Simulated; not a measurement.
Theory: DFT PBE, scalar-relativistic, plane waves, PAW. Settings: cutoff 420 eV, Γ-centred meshes spaced at most about 0.3 Å⁻¹, and about 0.25 Å⁻¹ or finer for metals (2π included), Gaussian smearing. No spin polarisation.

Each guess is relaxed in cell and atoms at zero pressure, on a coarse mesh first where it starts far from rest and then on a converged one. The steps can't lower the symmetry of the start, but it can rise. Energies are static (0 K, no zero-point motion).

Two unrelaxed guesses for ZrPbO4:

A.

Space group P6/mmm (No. 191). a = 3.742 Å, b = 3.742 Å, c = 8.361 Å, α = 90.00°, β = 90.00°, γ = 120.00°
```json
{"atom": "Zr", "site": "1b", "symmetry": "6/mmm", "x": "0.0000", "y": "0.0000", "z": "0.5000"}
{"atom": "Pb", "site": "1a", "symmetry": "6/mmm", "x": "0.0000", "y": "0.0000", "z": "0.0000"}
{"atom": "O", "site": "4h", "symmetry": "3m.", "x": "0.3333", "y": "0.6667", "z": "0.6369"}
```

B.

Space group F-43m (No. 216). a = 6.851 Å, b = 6.851 Å, c = 6.851 Å, α = 90.00°, β = 90.00°, γ = 90.00°
| atom | site | symmetry | x | y | z |
| --- | --- | --- | --- | --- | --- |
| Zr | 4c | -43m | 0.2500 | 0.2500 | 0.2500 |
| Pb | 4b | -43m | 0.5000 | 0.0000 | 0.0000 |
| O | 16e | .3m | 0.1257 | 0.1257 | 0.8743 |

Task: Where do they end, and which end is lower?

Result: A ends lower, by 1.17 eV/atom. A: P6/mmm at 16.9 Å³/atom → P6/mmm at 12.1 Å³/atom; B: F-43m at 13.4 Å³/atom → F-43m at 12.1 Å³/atom. Counting O atoms around Pb and Zr (those within 1.25 times the shortest such distance or 1.15 times the sum of covalent radii, 1.27 where that leaves under three; the shortest distance is added where it exceeds 1.18 times the sum of covalent radii), the end of A has Zr 12, Pb 12 from 2.8 Å and the end of B has Zr 12, Pb 12 from 2.7 Å. End of A. Conventional cell: a = 3.661 Å, c = 6.256 Å. Zr is surrounded by 12 O at 2.46 Å and 2 Pb at 3.13 Å; around Pb lie 12 O at 2.82 Å and 2 Zr at 3.13 Å; around O lie 3 O at 2.11 Å, 3 Zr at 2.46 Å, 1 O at 2.53 Å and 3 Pb at 2.82 Å. End of B. Conventional cell: a = 6.617 Å. Zr has 12 O at 2.74 Å and 4 Pb at 2.87 Å; around Pb lie 12 O at 2.75 Å and 4 Zr at 2.87 Å; O is surrounded by 6 O at 2.31–2.37 Å, 3 Zr at 2.74 Å and 3 Pb at 2.75 Å.

Ends held by symmetry can be saddle points. Neither end is the lowest form computed: that has space group P4/mmm (No. 123) and lies 1.10 eV/atom below the better end. These runs have no spin–orbit coupling, which can matter for Pb. Some candidate types were left out of the draw beforehand, so a known form may be missing.
